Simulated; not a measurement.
Relaxing AgPt3N3

The calculation used DFT PBE, scalar-relativistic, plane waves, PAW. Cutoff 420 eV, Γ-centred k mesh, Gaussian smearing, no spin polarisation in the final step.

AgPt3N3 was placed on the sites of a reported Ca3PCl3 cell (Pm-3m, No. 221), with Ag in place of P, Pt in place of Ca, N in place of Cl, at a guessed volume.

```xyz
7
Lattice="4.5001 0.0000 0.0000 0.0000 4.5001 0.0000 0.0000 0.0000 4.5001" Properties=species:S:1:pos:R:3 pbc="T T T"
Ag    0.0000    0.0000    0.0000
Pt    2.2500    0.0000    0.0000
Pt    0.0000    2.2500    0.0000
Pt    0.0000    0.0000    2.2500
N     0.0000    2.2500    2.2500
N     2.2500    0.0000    2.2500
N     2.2500    2.2500    0.0000
```

Cell and atoms relax at zero pressure; the relaxation can't lower the symmetry of the start. After a coarse first stage the cell is made exact in the group found at 0.06 Å.

Formation energies are uncorrected and refer to the elements' standard structures at the same level (N₂ as a molecule).

Problem. What does it relax into?

Solution. It keeps Pm-3m (No. 221). Conventional cell: a = 4.764 Å. Around Ag lie 6 Pt at 2.38 Å; Pt is coordinated by 2 Ag at 2.38 Å and 4 N at 2.38 Å; N is coordinated by 4 Pt at 2.38 Å.

```xyz
7
Lattice="4.7641 0.0000 0.0000 0.0000 4.7641 0.0000 0.0000 0.0000 4.7641" Properties=species:S:1:pos:R:3 pbc="T T T"
Ag    0.0000    0.0000    0.0000
Pt    2.3820    0.0000    0.0000
Pt    0.0000    2.3820    0.0000
Pt    0.0000    0.0000    2.3820
N     0.0000    2.3820    2.3820
N     2.3820    0.0000    2.3820
N     2.3820    2.3820    0.0000
```

Problem. What are its volume, energy, density and gap?

Solution. The volume per atom is 15.45 Å³. The density is 11.29 g/cm³, the energy over the elements is 2.15 eV/atom and the gap on the 8×8×8 mesh is 0 eV (a metal).

The final run used a 8×8×8 mesh on its 7-atom cell and 0.10 eV smearing. The k mesh leaves about 4 meV/atom of noise in metals. Spin–orbit coupling is left out. A structure relaxed within its symmetry needn't be a true minimum.

Cost: 3 runs of about 1.1 core-minutes in all, on Arm Neoverse V1 (shared hosts).